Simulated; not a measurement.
# LaMnO$_{3}$ single point

Input file of the program:

```yaml
crystal:
  lattice:
    - [3.97858294, 0.0, 0.0]
    - [0.0, 3.97858294, 0.0]
    - [0.0, 0.0, 3.97858294]
  atoms:
    - { symbol: Mn, position: [0.0, 0.0, 0.0], spin: 4.0 }
    - { symbol: O, position: [0.5, 0.0, 0.0] }
    - { symbol: O, position: [0.0, 0.5, 0.0] }
    - { symbol: O, position: [0.0, 0.0, 0.5] }
    - { symbol: La, position: [0.5, 0.5, 0.5] }
kpoints:
  mp_grid: { grid: [6, 6, 6], shift: [0, 0, 0] }
  band_path:
    path:
      - [0.0, 0.0, 0.0]
      - [0.0, 0.5, 0.0]
      - [0.5, 0.5, 0.0]
      - [0.0, 0.0, 0.0]
      - [0.5, 0.5, 0.5]
      - [0.0, 0.5, 0.0]
      - [0.5, 0.5, 0.5]
      - [0.5, 0.5, 0.0]
    npoints: 8
magnetization:
  spin_polarized: true
scf:
  occupations: { method: fermi_dirac }
  lower_state_search: "off"
  max_iter: 200
hamiltonian:
  pseudopotentials: { kind: paw }
  xc: lda
  hubbard:
    projectors: all-electron-ortho-atomic
    sites: [{ species: Mn, l: d, u_eff: 4.19 }]
basis:
  ecutwfc: 420
  fft_grid_basis: typed
output:
  forces: true
  stress: true
  eigenvalues: true
  bader: true
  populations: true
  elf: true
  write_potential: true
  volumetric_format: npy
  dos:
    e_range: [-12, 8]
    de: 0.05
    projected: { site_lists: { La: [La], Mn: [Mn], O: [O] } }
checkpoint:
  read: saved_state
```

The run starts from an earlier solution of this cell. Magnetic state (reached from a saved solution, and it need not be the lowest): Mn1 up.

Output (shortened):

```
SCF iter   1: F=—  Δρ=7.65e-3  dr2=2.36e-3  dr2_m=1.06e-2  M=4.000 μB ∫|m|=4.312 μB
SCF iter   2: F=—  Δρ=5.40e-3  dr2=1.14e-3  dr2_m=5.22e-3  M=4.000 μB ∫|m|=4.312 μB
SCF iter   3: F=—  Δρ=2.26e-3  dr2=2.59e-5  dr2_m=2.39e-3  M=4.000 μB ∫|m|=4.312 μB
SCF iter   4: F=—  Δρ=4.30e-5  dr2=1.31e-6  dr2_m=1.36e-7  M=4.000 μB ∫|m|=4.312 μB
SCF iter   5: F=—  Δρ=2.74e-5  dr2=7.27e-7  dr2_m=2.05e-9  M=4.000 μB ∫|m|=4.312 μB
SCF iter   6: F=—  Δρ=2.04e-5  dr2=4.48e-7  dr2_m=7.26e-10  M=4.000 μB ∫|m|=4.312 μB
SCF iter   7: F=-11586.3427 eV  Δρ=5.66e-6  dr2=3.43e-8  dr2_m=5.03e-9  M=4.000 μB ∫|m|=4.311 μB
Magnetization: 4.0000 μB (24.0000 up, 20.0000 down)
Absolute magnetization: 4.3269 μB (∫|ρ↑−ρ↓|, with the PAW one-centre terms)
Spin contamination: 0.1209 ħ² per cell (⟨S²⟩ above its minimum at these occupations)
Per-site moments (μB) at R_I (Å): [(3.4908, 0.8206), (-0.0240, 0.8206), (-0.0240, 0.8206), (-0.0240, 0.8206), (0.0188, 1.1605)]
Free energy (F): -11586.3427 eV
Harris-Foulkes:  -11586.3427 eV  (|F-HF|=2.07e-8)
Internal energy: -11586.3275 eV  (E = F + TS)
E sigma→0 (E₀):  -11586.3351 eV
Entropy (-TS):   -0.0153 eV (-3.055 meV/atom)
Fermi energy:    12.3605 eV
--- Stress (GPa, compression-positive) ---
      -15.6121       0.0000       0.0000
        0.0000     -15.6121       0.0000
        0.0000       0.0000     -15.6121
  P = ⅓ Tr σ = -15.6121 GPa (-156.121 kbar)
--- Löwdin populations: 5 sites ---
  site symbol       q [e]    m [muB]
     0     Mn     13.5999     3.9527
     1      O      6.7327    -0.0122
     2      O      6.7327    -0.0122
     3      O      6.7327    -0.0122
     4     La     10.0340     0.0587
  spilling = 0.0038 (of n_electrons = 44.0000)
```

Origin: a known structure type with other elements, at an estimated volume, so it need not be a known compound. Caveats: atoms or cell far from equilibrium.

The run behind this (5 atoms in its input) took 41 s of wall time on one thread (processor not recorded). The program was a development build.
